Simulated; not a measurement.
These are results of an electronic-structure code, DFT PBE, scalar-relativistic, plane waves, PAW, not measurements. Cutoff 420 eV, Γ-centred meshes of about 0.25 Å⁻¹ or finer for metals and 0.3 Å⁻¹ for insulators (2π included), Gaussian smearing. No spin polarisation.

Temperature and zero-point effects are left out.

Two forms of Hf3Ge were relaxed alike.

A.

```
CELL_PARAMETERS angstrom
4.31159 0.00000 0.00000
0.00000 4.31159 0.00000
0.00000 0.00000 4.31159
ATOMIC_POSITIONS crystal
Hf 0.00000 0.50000 0.50000
Hf 0.50000 0.00000 0.50000
Hf 0.50000 0.50000 0.00000
Ge 0.00000 0.00000 0.00000
```

B.

```
CELL_PARAMETERS angstrom
3.55026 0.00000 0.00000
0.00000 3.55026 0.00000
0.00000 0.00000 6.42562
ATOMIC_POSITIONS crystal
Hf 0.50000 0.50000 0.77343
Hf 0.00000 0.00000 0.50000
Hf 0.50000 0.50000 0.22657
Ge 0.00000 0.00000 0.00000
```

Question: Which is lower in energy, and by how much?

Answer: B is lower, by 21 meV/atom. A has the Cu3Au (L1_2) type, space group Pm-3m (No. 221), 20.0 Å³/atom and no gap on its mesh; B has space group P4/mmm (No. 123), 20.2 Å³/atom and no gap. Counting Hf atoms around Ge (those within 1.25 times the shortest such distance or 1.15 times the sum of covalent radii; a plus sign parts nearer from farther groups), A has Ge 12 and B has Ge 8+2. In A, around Hf lie 4 Ge at 3.05 Å and 8 Hf at 3.05 Å; Ge is surrounded by 12 Hf at 3.05 Å. In B, around Hf on a site of symmetry 4mm lie 4 Ge at 2.90 Å, 5 Hf at 2.91–3.06 Å and 5 Hf at 3.51–3.55 Å; Hf on a site of symmetry 4/mmm has 8 Hf at 3.06 Å, 2 Ge at 3.21 Å and 4 Hf at 3.55 Å; around Ge lie 8 Hf at 2.90 Å, 2 Hf at 3.21 Å and 4 Ge at 3.55 Å. Both come from trial cells of a structure search, whose lowest cell (Cmcm, 20.6 Å³/atom) lies 153 meV/atom below the lower of the two.

The k mesh leaves some 4 meV/atom of noise in the energy of each metallic cell. Spin–orbit coupling, which can matter for Hf, is left out. Cells relaxed within their symmetry can be saddle points. Some candidate types were left out of the draw beforehand, so a known form may be missing.

Run times: 3 of the runs behind this (PBE cell relaxation; inputs of 4 to 8 atoms) took 23 s to 4.3 min of wall time each, on one thread of Intel Xeon 6975P-C (Granite Rapids). Launch command: `dft run input.yaml --threads 1 --pin off --max-ram 2560MiB --backend cpu --events-out ev --progress --plain --runs-dir out`. The hosts were shared with other jobs. The program was a development build.
